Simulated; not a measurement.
A trial form of Hf7S

All numbers below come from DFT PBE, scalar-relativistic, plane waves, PAW. Cutoff 420 eV, Gaussian smearing, Γ-centred meshes. Cell and atoms relax first on a coarse mesh, the cell is then made exact in the group found at 0.06 to 0.08 Å, and last on a converged mesh; the steps can't lower the symmetry of their start. No spin polarisation.

The guess for Hf7S was made by a generator: random cell by space group and Wyckoff sites (Pm-3, No. 200). Lengths were set from tabulated atomic sizes, so they are only a guess.

```
Hf S
1.0
     5.52919    0.00000    0.00000
     0.00000    5.52919    0.00000
     0.00000    0.00000    5.52919
Hf S
7 1
Direct
  0.76730 0.50000 0.00000
  0.23270 0.50000 0.00000
  0.00000 0.76730 0.50000
  0.00000 0.23270 0.50000
  0.50000 0.00000 0.76730
  0.50000 0.00000 0.23270
  0.00000 0.00000 0.00000
  0.50000 0.50000 0.50000
```

Formation energies are uncorrected and refer to the elements' standard structures at the same level.

**Question.** Which structure results?

**Answer.** The symmetry stays Pm-3 (No. 200). The volume per atom grows by 1.0 %, from 21.1 to 21.3 Å³. The shortest distance goes from 2.57 Å (Hf–Hf) to 2.73 Å (Hf–Hf). Conventional cell: a = 5.547 Å. Hf on a site of symmetry mm2 is surrounded by 2 Hf at 2.73–2.82 Å, 2 Hf at 3.09 Å, 2 S at 3.11 Å and 8 Hf at 3.40 Å; Hf on a site of symmetry m-3 is surrounded by 12 Hf at 3.09 Å; S is surrounded by 12 Hf at 3.11 Å.

```cif
data_structure
_symmetry_space_group_name_H-M 'P 1'
_symmetry_Int_Tables_number 1
_cell_length_a 5.5471
_cell_length_b 5.5471
_cell_length_c 5.5471
_cell_angle_alpha 90.000
_cell_angle_beta 90.000
_cell_angle_gamma 90.000
_cell_volume 170.69
loop_
_atom_site_label
_atom_site_type_symbol
_atom_site_fract_x
_atom_site_fract_y
_atom_site_fract_z
_atom_site_occupancy
Hf1 Hf 0.75428 0.50000 0.00000 1
Hf2 Hf 0.24572 0.50000 0.00000 1
Hf3 Hf 0.00000 0.75428 0.50000 1
Hf4 Hf 0.00000 0.24572 0.50000 1
Hf5 Hf 0.50000 0.00000 0.75428 1
Hf6 Hf 0.50000 0.00000 0.24572 1
Hf7 Hf 0.00000 0.00000 0.00000 1
S1 S 0.50000 0.50000 0.50000 1
```

**Question.** How does it come out in energy, and is it a metal?

**Answer.**

| Item | Value |
| --- | --- |
| Formation energy | −0.02 eV/atom |
| Gap on the 6×6×6 mesh of the 8-atom cell | 0 eV (a metal) |

The formation energy is too near zero to say whether this cell lies below the elements.

The last run used Gaussian smearing of 0.10 eV. For metals, differences of a few meV/atom aren't resolved. These runs have no spin–orbit coupling, which can matter for Hf. The reference form of S is held partly by dispersion forces, which this level lacks. A structure relaxed within its symmetry needn't be a true minimum. Another cell of the same search, in P-6m2, lies 0.33 eV/atom lower, so this cell isn't the stable form at this level.

Timing: 3 of the runs behind this (PBE cell relaxation; inputs of 8 atoms) took 19 s to 3.4 min of wall time each, on one thread of Intel Xeon 6975P-C (Granite Rapids). Launch command: `dft run input.yaml --threads 1 --pin off --max-ram 2560MiB --backend cpu --events-out ev --progress --plain --runs-dir out`. The hosts were shared with other jobs. The program was a development build.
